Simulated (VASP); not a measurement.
# Y (an interface model): single point with PBE

Y (an interface model):

```
Y
1.0
     3.64472    0.00000    0.00000
    -1.82236    3.15642    0.00000
     0.00000    0.00000   22.75925
Y
8
Direct
  0.00000 0.00000 0.00000
  0.33333 0.66667 0.12500
  0.00000 0.00000 0.25000
  0.33333 0.66667 0.37500
  0.66667 0.33333 0.50000
  0.33333 0.66667 0.62500
  0.66667 0.33333 0.75000
  0.33333 0.66667 0.87500
```

The cell was built by a generator and needn't be a form met in nature.

| Quantity | Value |
| --- | --- |
| Program | VASP 6.6.1 |
| Task | single point |
| Functional | PBE |
| Potentials or basis | VASP PAW PBE potentials, release 64 (Y_sv) |
| Cutoff | 520 eV |
| k mesh | 15 × 15 × 4 |
| Occupations | methfessel-paxton, width 0.1 eV |
| Spin | no spin polarisation |

```yaml
Pressure: -0.2 GPa
Largest_force: 0.044 eV/Å
Band_gap_on_the_k_mesh: none (metal or under the smearing width)
```

Forces in eV/Å, atoms in the order of the input:
```
Y    0.000  0.000  0.044
Y    0.000  0.000  0.000
Y    0.000  0.000 -0.044
Y    0.000  0.000  0.000
Y    0.000  0.000  0.044
Y    0.000  0.000  0.000
Y    0.000  0.000 -0.044
Y    0.000  0.000  0.000
```

Stress tensor (GPa, compression positive):
```
-0.48  0.00  0.00
 0.00 -0.48  0.00
 0.00  0.00  0.22
```

Levels at points of the mesh, in eV from the Fermi level:
| k point | band 42 | band 43 | band 44 | band 45 | band 46 | band 47 |
| --- | --- | --- | --- | --- | --- | --- |
| (0.00, 0.00, 0.00) | 0.69 | 0.90 | 0.93 | 0.96 | 1.54 | 1.54 |
| (0.00, 0.00, 0.50) | 0.70 | 0.82 | 0.82 | 1.30 | 1.30 | 1.59 |

Run time: 9.3 min on 2 MPI ranks on Intel(R) Xeon(R) 6975P-C (Granite Rapids) (shared host), peak memory 0.89 GiB a rank.
